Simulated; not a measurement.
What a trial cell of TiCrC6N6 relaxes into

Level of theory: DFT PBE, scalar-relativistic, plane waves, PAW. Cutoff 420 eV, Gaussian smearing, Γ-centred meshes. Cell and atoms relax first on a coarse mesh and then on a finer one. In between, the cell is made exact in the group found at 0.06 Å. In metals the finer mesh still leaves noise of several meV/atom or more. The steps can't lower the symmetry of their start. Collinear spin, starting moments Ti 1.0; Cr 3.0 μB.

The guess for TiCrC6N6 was made by a generator: cyanide-bridged rock-salt net of two metals, 0 guest cations a cell (Fm-3m, No. 225). Lengths were set from tabulated atomic sizes, so they are only a guess.

```
Ti Cr C N
1.0
     0.00000    5.13800    5.13800
     5.13800    0.00000    5.13800
     5.13800    5.13800    0.00000
Ti Cr C N
1 1 6 6
Direct
  0.00000 0.00000 0.00000
  0.50000 0.50000 0.50000
  0.81141 0.18859 0.18859
  0.18859 0.81141 0.18859
  0.18859 0.18859 0.81141
  0.18859 0.81141 0.81141
  0.81141 0.18859 0.81141
  0.81141 0.81141 0.18859
  0.69755 0.30245 0.30245
  0.30245 0.69755 0.30245
  0.30245 0.30245 0.69755
  0.30245 0.69755 0.69755
  0.69755 0.30245 0.69755
  0.69755 0.69755 0.30245
```

The zero of energy is the elements' standard structures at the same level (N₂ as a molecule); no fitted shifts are applied.

Problem. Describe the relaxed structure.

Solution. The symmetry stays Fm-3m (No. 225). The volume per atom grows by 10.1 %, from 19.4 to 21.3 Å³. The shortest distance stays 1.17 Å (C–N). The energy falls by about 0.17 eV/atom (the start's value is from the coarse mesh). Conventional cell: a = 10.611 Å. Around Ti lie 6 C at 2.16 Å; Cr is surrounded by 6 N at 1.97 Å; C has 1 N at 1.17 Å and 1 Ti at 2.16 Å; N is surrounded by 1 C at 1.17 Å and 1 Cr at 1.97 Å.

```cif
data_structure
_symmetry_space_group_name_H-M 'Fm-3m'
_symmetry_Int_Tables_number 225
_cell_length_a 10.6112
_cell_length_b 10.6112
_cell_length_c 10.6112
_cell_angle_alpha 90.000
_cell_angle_beta 90.000
_cell_angle_gamma 90.000
_cell_volume 1194.78
loop_
_atom_site_label
_atom_site_type_symbol
_atom_site_symmetry_multiplicity
_atom_site_Wyckoff_symbol
_atom_site_fract_x
_atom_site_fract_y
_atom_site_fract_z
_atom_site_occupancy
Ti1 Ti 4 a 0.00000 0.00000 0.00000 1
Cr1 Cr 4 b 0.50000 0.00000 0.00000 1
C1 C 24 e 0.20383 0.00000 0.00000 1
N1 N 24 e 0.31407 0.00000 0.00000 1
```

Problem. How does it come out in energy, and is it a metal?

Solution. The energy over the elements is +0.18 eV/atom, the gap on the 6×6×6 mesh of the 14-atom cell is 0 eV (a metal) and the net moment per atom is 0.14 μB. The moment by site is Ti -0.4; Cr 2.0 μB.

A positive value: parting into the elements would lower its energy.

The last run used collinear spin and Gaussian smearing of 0.10 eV. The reference form of C is held partly by dispersion forces, which this level lacks. The magnetic state reached may not be the lowest. Symmetry constrained the relaxation, so the result can be a saddle point. In all, the 3 runs took 4.9 min on 1 thread of Arm Neoverse V2, with other jobs on the host. Site moments count only spheres around the atoms; the net moment includes the space between them.
